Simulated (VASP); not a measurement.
A run of VASP 6.6.1:

INCAR

```
ALGO = Normal
EDIFF = 1E-6
ENCUT = 520
GGA = PE
ISIF = 2
ISMEAR = 0
ISPIN = 2
LASPH = True
LCHARG = False
LORBIT = 11
LREAL = False
LWAVE = False
MAGMOM = 0 0.74 0.74 0.74
NBANDS = 26
NELM = 150
PREC = Accurate
SIGMA = 0.1
```

Contents of KPOINTS:

```
k-points
0
Gamma
  12 12 12
```

The input POSCAR:

```
NaF3
1.0
    3.6069036584      0.0000000000      0.0000000000
    0.0000000000      3.6069036584      0.0000000000
    0.0000000000      0.0000000000      3.6069036584
Na F
1 3
Direct
    0.0000000000      0.0000000000      0.0000000000
    0.5000000000      0.5000000000      0.0000000000
    0.5000000000      0.0000000000      0.5000000000
    0.0000000000      0.5000000000      0.5000000000
```

Potentials or basis: VASP PAW PBE potentials, release 64 (Na_pv, F).

The run is started by

```bash
$ cat potpaw_PBE.64/Na_pv/POTCAR potpaw_PBE.64/F/POTCAR > POTCAR
$ mpirun -np 1 vasp_std > vasp.out
```

Hardware: 1 thread of Intel(R) Xeon(R) Platinum 8488C (Sapphire Rapids) (shared host).

Problem. Estimate the wall time of this run.

Solution. Run time: 120 s on 1 thread of Intel(R) Xeon(R) Platinum 8488C (Sapphire Rapids), with other jobs on the host, peak memory 0.26 GiB. Counts: scf iterations 15, k points 84.
